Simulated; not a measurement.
Computed with DFT PBE, scalar-relativistic, plane waves, PAW. All cells share a 420 eV cutoff and Γ-centred k meshes spaced at most about 0.3 Å⁻¹ (about 0.25 or finer for metals, 2π included). No spin polarisation.

Each guess is relaxed in cell and atoms at zero pressure, on a coarse mesh first where it starts far from rest and then on a converged one. The steps can't lower the symmetry of the start, but it can rise. Energies are static (0 K, no zero-point motion).

Two unrelaxed guesses for Cd3TeO2:

A.

```
Cd Te O
1.0
     2.86044    1.65147    4.18184
    -2.86044    1.65147    4.18184
     0.00000   -3.30295    4.18184
Cd Te O
3 1 2
Direct
  0.50000 0.00000 0.00000
  0.00000 0.50000 0.00000
  0.00000 0.00000 0.50000
  0.00000 0.00000 0.00000
  0.37115 0.37115 0.37115
  0.62885 0.62885 0.62885
```

B.

```
Cd Te O
1.0
     6.70438    0.00000    0.00000
     0.00000    6.70438    0.00000
     0.00000    0.00000    6.70438
Cd Te O
6 2 4
Direct
  0.00000 0.50000 0.50000
  0.50000 0.00000 0.50000
  0.50000 0.50000 0.00000
  0.00000 0.50000 0.00000
  0.50000 0.00000 0.00000
  0.00000 0.00000 0.50000
  0.00000 0.00000 0.00000
  0.50000 0.50000 0.50000
  0.25000 0.25000 0.25000
  0.75000 0.75000 0.25000
  0.75000 0.25000 0.75000
  0.25000 0.75000 0.75000
```

Question: Where do they end, and which end is lower?

Answer: A ends lower, by 0.54 eV/atom. A: R-3m at 19.8 Å³/atom → R-3m at 30.9 Å³/atom; B: Pn-3m at 25.1 Å³/atom → Pn-3m at 19.2 Å³/atom. Counting O or Te atoms around Cd (for each partner element, those within 1.25 times its shortest distance or 1.15 times the sum of covalent radii, where it is the nearest in units of that sum or under 1.3; a plus sign parts groups by distance over the sum of covalent radii), the end of A has Cd 4 and the end of B has Cd 2+4. End of A. Conventional cell: a = 6.663 Å, c = 14.484 Å. Around Cd lie 2 O at 2.14 Å and 2 Te at 3.09 Å; around Te lie 6 Cd at 3.09 Å and 2 O at 3.35 Å; O has 3 Cd at 2.14 Å and 1 Te at 3.35 Å. End of B. Conventional cell: a = 6.130 Å. Cd is surrounded by 4 O at 2.65 Å, 2 Te at 3.06 Å and 4 Cd at 3.06 Å; Te has 4 O at 2.65 Å and 6 Cd at 3.06 Å; around O lie 2 Te at 2.65 Å and 6 Cd at 2.65 Å.

Ends held by symmetry can be saddle points. Neither end is the lowest form computed: that has space group P6/mmm (No. 191) and lies 41 meV/atom below the better end. Spin–orbit coupling, which can matter for Te, is left out. Some structure types and database cells were kept out of the candidates from the start, so a known form may be missing.
